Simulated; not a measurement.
AgHgSbS$_{3}$, a cell with some sites substituted

```
CELL_PARAMETERS angstrom
-8.30919 -0.22178 -0.11428
-1.63496 -5.91622 2.96768
-1.31126 5.93396 3.15303
ATOMIC_POSITIONS crystal
Ag 0.75801 0.95176 0.01969
Ag 0.24944 0.05200 0.99614
Hg 0.23108 0.71469 0.35398
Hg 0.68838 0.38724 0.73201
Sb 0.69583 0.68646 0.38388
Sb 0.20864 0.36364 0.63391
S 0.58978 0.40853 0.43357
S 0.07627 0.43495 0.41420
S 0.01524 0.20604 0.74757
S 0.53826 0.72335 0.15598
S 0.55946 0.02129 0.77535
S 0.04849 0.77881 0.03038
```

The numbers come from plane-wave PAW DFT: r2SCAN, no spin polarisation, 500 eV, 3×4×3 (shifted by 0.5, 0.5, 0.5 steps) k points, fermi-dirac occupations (width 0.1322 eV). Nothing was relaxed.

**Forces.** The largest is on Sb6: 4.72 eV/Å, components (-3.28, 3.05, 1.49). It makes 169° with the line to a nearest neighbour, S8 at 2.17 Å, pointing away from it.
**Charges.** Bader charges in e: Ag +0.45, Hg +0.56 to +0.60, Sb +1.25 to +1.29, S -0.85 to -0.72. In the mean Sb gives up most and S takes most.
**Stress.** The pressure is 3.1 GPa (compression positive), so with the atoms held at these fractions the cell would first expand; the forces are large, so a full relaxation may end otherwise. The principal stresses -1.3, 2.4, 8.3 GPa differ, so its shape would change too.
**Formation energy.** -0.06 eV an atom against the elements' usual phases (free molecules for gases, crystals otherwise, with no correction for O₂ or N₂), so it is bound against them; other compounds may still compete. Relaxing would lower it.
**Band edges.** Within 0.7 eV of the edges, the states project mainly on S p (63 %) and Ag d (13 %) below the gap and on S p (43 %) and Hg s (39 %) above it.
**Electronic structure.** The gap on the k mesh is 0.96 eV; the mesh may miss the band edges, so the true gap of this level can be smaller.

Origin: a cell with some sites substituted, so it need not be a known compound. Caveats: an odd or shifted mesh can miss the band edges, so this level's true gap may be smaller; no spin-orbit coupling, which can shift this gap by tenths of an eV; atoms or cell far from equilibrium.

Timing: the run behind this (12 atoms in its input) needed 2.3 min (wall time) on 2 threads (processor not recorded). The program was a development build.
